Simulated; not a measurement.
Ga2AsN, ordered on the wurtzite lattice (Cm) with 8 atoms a cell, relaxed with r2SCAN. The symmetry is Cm (No. 8, monoclinic); a = 13.177 Å, b = 3.606 Å, c = 6.219 Å, β = 116.9° in the conventional setting, 16.47 Å³ an atom. N is surrounded by 4 Ga at 2.03–2.10 Å; N is surrounded by 4 Ga at 1.95–2.12 Å; Ga is surrounded by 3 N at 2.03–2.12 Å and 1 As at 2.45 Å; Ga is surrounded by 2 N at 2.09–2.10 Å and 2 As at 2.35 Å; As is surrounded by 4 Ga at 2.35–2.41 Å; As is surrounded by 4 Ga at 2.32–2.45 Å; Ga is surrounded by 1 N at 1.95 Å and 3 As at 2.32–2.36 Å; Ga is surrounded by 2 N at 2.06 Å and 2 As at 2.37–2.41 Å.

```
N Ga As
1.0
     6.70729   -1.80315   -0.03400
     6.70729    1.80315   -0.03400
    -2.97300    0.00000    5.46196
N Ga As
2 4 2
Direct
  0.01032 0.01032 0.67756
  0.73987 0.73987 0.07476
  0.18328 0.18328 0.87308
  0.91663 0.91663 0.29231
  0.68863 0.68863 0.31978
  0.46085 0.46085 0.75561
  0.49012 0.49012 0.16991
  0.26031 0.26031 0.58699
```

The questions ask for values computed with an electronic-structure code on this geometry. Simulation only: non-magnetic, and no claim that this is the phase found in nature.

Question: Is there a gap with PBE, and of what kind?

Answer: PBE gives no gap: the lowest nominally empty band dips 0.16 eV below the top of the last filled one (its bottom at Γ–C (0.10 of the way from Γ), the top at Y₂), so the cell is a metal or semimetal at this level.

Question: What does PBE+SOC give for the gap (8×8×6 mesh)?

Answer: With PBE+SOC the bands overlap by 0.21 eV (counted from 1, band 92 peaks at Y₂ and band 93 bottoms out at Γ–C (0.10 of the way from Γ)): no gap.

Question: Estimate the gap with r2SCAN on 8×8×6.

Answer: With r2SCAN the bands overlap by 0.09 eV (counted from 1, band 46 peaks at Y₂ and band 47 bottoms out at Γ–C (0.10 of the way from Γ)): no gap.

Only the levels marked +SOC include spin-orbit coupling.

Where an edge lies off the special points, it is a point of the mesh or the k point where a search put PBE's edge or least direct gap, reused for the other functionals, whose own edges may lie a little apart.

Time and hardware: 5 timed runs behind this (inputs of 8 atoms) took 14 s to 2.7 min of wall time each (median 57 s), on 4 threads of Intel Xeon 6975P-C (Granite Rapids). Of these: PBE band structure, 14 s; r2SCAN single point, 24 s; r2SCAN relaxation, 57 s; PBE relaxation, 65 s. Launch command: `dft run input.yaml --threads 4 --pin off --max-ram 6451MiB --backend cpu --events-out ev --progress --plain --runs-dir out`. This isn't a like-for-like benchmark. The hosts were shared, and the program was a development build.
